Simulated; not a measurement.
# A sheet of GeCCl2 under strain

A free-standing layer, 4 atoms in a cell of 3.379 × 3.379 Å at 120° (chair type), 4.56 Å between its outer nuclei, built from a prototype, its stability not tested in these runs. The program: PBE+D3(BJ), PAW, 420 eV, 9×9×1 mesh. It is strained by x per cent equally along both axes, atoms relaxed; y is the tensile stress along x per length. The small cell can't ripple, as a free sheet would under compression.

```
x (%) y (N/m)
 -4.0    -6.82
 -2.0    -3.03
  0.0    -0.01
  2.0     2.33
  4.0     4.09
  7.0        ?
```

Task: Fit y = c1 x + c2 x² to the other rows, give the stiffness, and predict the missing row.

Result: Least squares on the rows shown. y = 1.359 x − 0.08544 x². The stiffness C11 + C12 is 100 c1 = 136 N/m. At x = 7.0 the fit asked for gives 5.33 N/m. The run gave 5.78 N/m, so the fit is 0.45 N/m too low, 3.6 % of the span of the series, against an rms of 0.03 N/m on the fitted rows. The row lies outside the fitted range. With a term in x³ added, a fit to the same known rows predicts 5.82 N/m, so most of the miss is curvature that the known rows already hold.

Wall-clock times with 4 atoms in the input, where recorded: PBE+D3(BJ) cell relaxation, 20 s; PBE+D3(BJ) relaxation (5 runs), 38 to 48 s each. They ran on one thread (processor not recorded). The times give a sense of scale, and aren't a controlled comparison. The program was a development build.
